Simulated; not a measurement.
**CaS (CsCl-type structure)**

Computed with an electronic-structure code (plane waves, PAW, 420 eV cutoff): PBE, scalar-relativistic, no spin polarisation, 10×10×10 k-mesh, Gaussian smearing of 0.05 eV; PAW files: the program's generated set soft_2.

```xyz
2
Lattice="3.4895 0.0000 0.0000 0.0000 3.4895 0.0000 0.0000 0.0000 3.4895" Properties=species:S:1:pos:R:3 pbc="T T T"
Ca    0.0000    0.0000    0.0000
S     1.7447    1.7447    1.7447
```

The start was a prototype's sites filled with these elements. The Crystallography Open Database lists the compound in space group Fm-3m (rock salt), so this is a trial structure.

The run above is the reference. The same cell was run again with other input settings; several of them aren't fit for production, so the rows show the settings' effect and aren't properties of the material.

```tsv
keys changed	outcome	ΔE (meV/atom)	P (GPa)	gap on the mesh (eV)	cell moment (μB)	largest force component (eV/Å)	SCF iterations	rough core-seconds	new warnings
none (reference)	converged	0.0	-0.1	1.35	–	0.000	–	–	–
scf.eigensolver.kind: "davidson"; basis.precision: "f64"; hamiltonian.dispersion: "d3bjatm"	converged	–	-2.5	1.35	–	0.000	6	2.5	–
scf.initial_density.chi_scale: 0.1; kpoints.mp_grid.shift: [0.5, 0.5, 0.5]	converged	-0.1	-0.1	1.74	–	0.000	7	1.2	–
scf.mixing.preconditioner: "kerker_dos"; scf.convergence.dr2_threshold: 1e-09; basis.ecutwfc: 420 → "25.7 Ry"	converged	0.9	-0.1	1.35	–	0.000	7	1.5	cutoff below recommended; stress scf threshold loose
basis.ecutwfc: 420 → "40.4 Ry"	converged	-0.2	-0.1	1.35	–	0.000	7	2.5	–
basis.ecutrho_ratio: 4 → 9; crystal.symmetry: {"detect": false}	converged	0.0	-0.1	1.35	–	0.000	7	21	–
crystal.symmetry: {"detect": false}	converged	0.0	-0.1	1.35	–	0.000	7	21	–
```

These changes also left energy (to 0.1 meV/atom), pressure, gap, moment and forces as in the reference: basis.xc_grid: 3.

ΔE is the energy with the smearing extrapolated to zero. It is left out where the change alters the Hamiltonian or the spin treatment. The varied runs start from atomic densities (corrected by the program's trained start where that serves), with the default search for lower states unless a row changes it.

Task: What happens with these changes: scf.occupations.width: 0.05 → 0.001; hamiltonian.dispersion: "d3bjatm"; scf.n_extra_bands: 1?

Result: outcome converged, P (GPa) -2.5, gap on the mesh (eV) 1.35, largest force component (eV/Å) 0.000, SCF iterations 6, rough core-seconds 2.1.

Task: What happens with these changes: scf.mixing.preconditioner: "none"; basis.ecutwfc: 420 → "800 eV"?

Result: outcome converged, ΔE (meV/atom) -0.3, P (GPa) -0.1, gap on the mesh (eV) 1.35, largest force component (eV/Å) 0.000, SCF iterations 7, rough core-seconds 6.

The pair part of a dispersion correction pulls inward (a three-body part mostly pushes out), and in metals and ionic crystals with large ions it often overbinds.

Of the reference: Semilocal functionals underestimate band gaps, commonly by a third or more.

Hardware for the timed runs behind this: 2 threads of Arm Neoverse V1. The hosts were shared with other jobs. The program was a development build.
